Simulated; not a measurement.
All numbers below come from an electronic-structure code, DFT PBE, scalar-relativistic, plane waves, PAW. All cells share a 420 eV cutoff and Γ-centred k meshes spaced about 0.3 Å⁻¹ or finer (0.25 for metals, 2π included). Collinear spin in cells that started with moments and kept them past the coarse steps, no spin elsewhere.

Temperature and zero-point effects are left out. All come from trial cells, and lower structures may exist.

Question: Order these relaxed structures of ZnCu2Br3 by energy, lowest first, with the energy over the lowest of them.
A.

```
Zn Cu Br
1.0
    -2.45429    2.45429    6.48890
     2.45429   -2.45429    6.48890
     2.45429    2.45429   -6.48890
Zn Cu Br
1 2 3
Direct
  0.00000 0.00000 0.00000
  0.69271 0.69271 0.00000
  0.30729 0.30729 0.00000
  0.75000 0.25000 0.50000
  0.50000 0.50000 0.00000
  0.25000 0.75000 0.50000
```

B.

```
Zn Cu Br
1.0
     6.99017    0.00000    0.00000
    -3.49508    6.05366    0.00000
     0.00000    0.00000    4.05795
Zn Cu Br
1 2 3
Direct
  0.00000 0.00000 0.50000
  0.33333 0.66667 0.00000
  0.66667 0.33333 0.00000
  0.67944 0.00000 0.00000
  0.00000 0.67944 0.00000
  0.32056 0.32056 0.00000
```

C.

```
Zn Cu Br
1.0
     3.88498    0.00000    0.00000
    -1.94249    3.36449    0.00000
     0.00000    0.00000    9.76523
Zn Cu Br
1 2 3
Direct
  0.00000 0.00000 0.00000
  0.33333 0.66667 0.66208
  0.66667 0.33333 0.33792
  0.00000 0.00000 0.50000
  0.33333 0.66667 0.19133
  0.66667 0.33333 0.80867
```

D.

```
Zn Cu Br
1.0
     3.86922    0.00000    0.00000
    -1.93461    3.35084    0.00000
     0.00000    0.00000   10.11867
Zn Cu Br
1 2 3
Direct
  0.00000 0.00000 0.00000
  0.00000 0.00000 0.34603
  0.00000 0.00000 0.65397
  0.33333 0.66667 0.50000
  0.66667 0.33333 0.79588
  0.66667 0.33333 0.20412
```

Answer: B (0 meV/atom), C (44 meV/atom), D (74 meV/atom), A (94 meV/atom). Forms: B P-62m; C Zn and Cu ordered on rock salt sites, P-3m1; D P-6m2; A I4/mmm. Counting Br atoms around Cu and Zn (those within 1.25 times the shortest such distance or 1.15 times the sum of covalent radii; a plus sign parts nearer from farther groups; the shortest distance is added where it is long for a bond): B has Zn 6 from 3.0 Å, Cu 3; C has Zn 6 from 2.9 Å, Cu 6; D has Zn 6 from 3.0 Å, Cu 6; A has Zn 4+8 from 3.5 Å, Cu 5.

In such compounds of Cu a zero gap at this level may well be an artefact, since no Hubbard U is applied. In P-3m1, P-6m2 an odd number of electrons in the primitive cell allows no gap without spin; a larger cell or a magnetic state could open one. The P-62m cell has imaginary phonons, to 48i cm⁻¹ on its k mesh, which in a cell without a gap can be an artefact. Without a clear test, and held by symmetry: P-3m1, P-6m2 and I4/mmm. Some types were kept out of the candidates beforehand, so the set may lack a known form.

Run times: 8 of the runs behind this (PBE cell relaxation; inputs of 6 atoms) took 33 s to 9.5 min of wall time each (median 1.7 min), on one thread of Arm Neoverse V2. Launch command: `dft run input.yaml --threads 1 --pin off --max-ram 2560MiB --backend cpu --events-out ev --progress --plain --runs-dir out`. The hosts were shared, and the program was a development build.
